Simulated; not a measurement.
CuO:

```xyz
4
Lattice="3.2880 0.0000 0.0000 -1.6440 2.8475 0.0000 0.0000 0.0000 5.3850" Properties=species:S:1:pos:R:3 pbc="T T T"
Cu    1.6440    0.9492    0.0000
Cu    0.0000    1.8983    2.6925
O     1.6440    0.9492    3.3667
O     0.0000    1.8983    0.6742
```

Measurements of this composition are mostly on another form, of space group No. 15.

```yaml
Program: an electronic-structure code
Task: relaxation of cell and atoms
Functional: BLYP
Potentials_or_basis: built-in PAW
Cutoff: "420 eV (not typed: the program's choice for these potentials)"
k_mesh: 9 × 9 × 5
Occupations: fermi-dirac, width 0.05 eV
Spin: no spin polarisation
```

At the start: volume 12.60 Å³/atom.

Task: How do energy, volume and symmetry change on relaxing?

Result: It ends after 9 steps and the volume is 12.03 Å³/atom (-4.6 %); space group P6_3mc (No. 186, to 0.05 Å).

The path:
```
step  energy change (eV)  largest force (eV/Å)  volume (Å³)
   1              0.0000                0.0764        50.42
   2             -0.0323                0.0853        49.41
   3             -0.0515                0.0942        48.17
   4             -0.0535                0.0580        48.18
   5             -0.0544                0.0205        48.20
   6             -0.0544                0.0001        48.22
   7             -0.0464                0.0003        48.22
   8             -0.0471                0.0005        48.10
   9             -0.0465                0.0004        48.10
```

Final structure:
```
Cu O
1.0
     3.20087    0.00000    0.00000
    -1.60044    2.77204    0.00000
     0.00000    0.00000    5.42128
Cu O
2 2
Cartesian
  1.6004 0.9240 -0.0379
  0.0000 1.8480 2.6727
  1.6004 0.9240 3.4273
  0.0000 1.8480 0.7167
```

Caveat: the plane-wave basis is chosen anew once the cell has moved, so the energies of steps on either side of that aren't comparable; the pressure holds a Pulay correction of +0.8 GPa for the finite cutoff; the run has no spin polarisation; the PAW data sets come from PBE, with cores solved anew for the run's functional, which leaves a small shift of forces and pressure.

The BLYP cell relaxation behind this (4 atoms in its input) needed 20 s on 2 threads of Arm Neoverse V2, with a peak memory of 0.33 GiB. Command: `dft run input.yaml --threads 2 --pin off --max-ram 5632MiB --backend cpu --events-out ev --progress --plain --runs-dir out`. The host was shared, and the program was a development build.
